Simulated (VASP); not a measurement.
# Ta: surface energy

Ta, slab, 18 atoms in the cell. PBE; PAW potentials Ta_pv (PBE set).

Crystal: Ta, Im-3m; Vacuum (Å): 12; k-point spacing in the plane (1/Å): 0.25; Face: (1 1 1); Atomic planes: 18; Free planes on each face: all; Starting cell: bulk cell relaxed first with the same functional.

## Input

INCAR.step1:
```
SYSTEM = Ta
PREC = Accurate
ENCUT = 340
EDIFF = 1E-7
ISMEAR = 1
SIGMA = 0.1
LREAL = .False.
LASPH = .True.
ALGO = Normal
NELM = 120
LWAVE = .False.
LCHARG = .False.
GGA = PE
KPAR = 8
```

INCAR.step3, as INCAR.step1 but for:
```
+ LVHAR = .True.
+ LVACPOTAV = .True.
+ LDIPOL = .True.
+ IDIPOL = 3
+ DIPOL = 0.5 0.5 0.5
+ IBRION = 2
+ NSW = 80
+ EDIFFG = -0.005
+ ISIF = 2
```

KPOINTS.step1:
```
Automatic mesh
0
Gamma
  7 7 55
  0 0 0
```

KPOINTS.step2:
```
Automatic mesh
0
Gamma
  7 7 1
  0 0 0
```

POSCAR.step1:
```
Ta
1.0
    4.6924819752      0.0000000000      0.0000000000
   -2.3462409876      4.0638085973      0.0000000000
    2.3462409876      1.3546028658      0.9578488722
Ta
1
Direct
    0.0000000000      0.0000000000      0.0000000000
```

POSCAR.step2:
```
Ta
1.0
    4.6924819752      0.0000000000      0.0000000000
   -2.3462409876      4.0638085973      0.0000000000
    0.0000000000      0.0000000000     28.2834308260
Ta
18
Direct
    0.3333333333      0.1666666667      0.2121383377
    0.0000000000      0.5000000000      0.2460044156
    0.6666666667      0.8333333334      0.2798704935
    0.3333333333      0.1666666667      0.3137365714
    0.0000000000      0.5000000000      0.3476026494
    0.6666666667      0.8333333334      0.3814687273
    0.3333333334      0.1666666667      0.4153348052
    0.0000000000      0.5000000001      0.4492008831
    0.6666666667      0.8333333334      0.4830669610
    0.3333333334      0.1666666667      0.5169330390
    0.0000000000      0.5000000001      0.5507991169
    0.6666666667      0.8333333334      0.5846651948
    0.3333333334      0.1666666668      0.6185312727
    0.0000000001      0.5000000001      0.6523973506
    0.6666666667      0.8333333335      0.6862634286
    0.3333333334      0.1666666668      0.7201295065
    0.0000000001      0.5000000001      0.7539955844
    0.6666666667      0.8333333335      0.7878616623
```

Commands (each step's output is kept before the next begins):
```
cat potpaw_PBE.64/Ta_pv/POTCAR > POTCAR
cp INCAR.step1 INCAR
cp KPOINTS.step1 KPOINTS
cp POSCAR.step1 POSCAR
mpirun -np 8 vasp_std > vasp.out
rm WAVECAR CHG
cp KPOINTS.step2 KPOINTS
cp POSCAR.step2 POSCAR
mpirun -np 8 vasp_std > vasp.out
rm WAVECAR CHG
cp INCAR.step3 INCAR
mpirun -np 8 vasp_std > vasp.out
```

## Result

- Surface energy (J/m²): 2.71
- Surface energy, atoms not relaxed (J/m²): 3.09
- Work function, upper and lower face (eV): 3.83, 3.83

Work function: 3.83 eV on both faces.

Spacings from the top against the bulk: -24.1 %, -18.3 %, +16.3 %.

VASP 6.6.1 took 1762 s on 8 cores (Intel Xeon Platinum 8488C (Sapphire Rapids)), a shared host.
